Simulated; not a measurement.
A crystal relaxed with r2SCAN has space group F-43m (No. 216) and a = 4.290 Å.

```
atom  site       x       y       z
  Xx    4a  0.0000  0.0000  0.0000
   H    4d  0.2500  0.2500  0.7500
```

The r2SCAN gap is indirect, 4.72 eV (W to L), below the direct gap of 5.80 eV at L. HSE06 gives an indirect gap of 5.25 eV, from W to L; the least direct gap is 6.41 eV at L–W (0.30 of the way from L). Meshes: r2SCAN 10×10×10, HSE06 8×8×8. r2SCAN's ε∞ is 3.0 in all directions.

Question: Which element is Xx?
A. Li
B. Ag
C. Rb
D. Na

Answer: A. Xx is Li: zincblende LiH. Around Li lie 4 H at 1.86 Å; around H lie 4 Li at 1.86 Å.

The calculation is spin-unpolarised, and the structure need not be a phase that has been made.

The meshes of the hybrids are coarse, so their gaps aren't converged to the digits shown.

Timing: 8 timed runs behind this (inputs of 2 atoms) needed 0.31 to 9.9 s of wall time each (median 1.3 s), on 2 threads of AMD EPYC 9R45 (Zen 5). The hosts were shared, so the times are rough. The program was a development build.
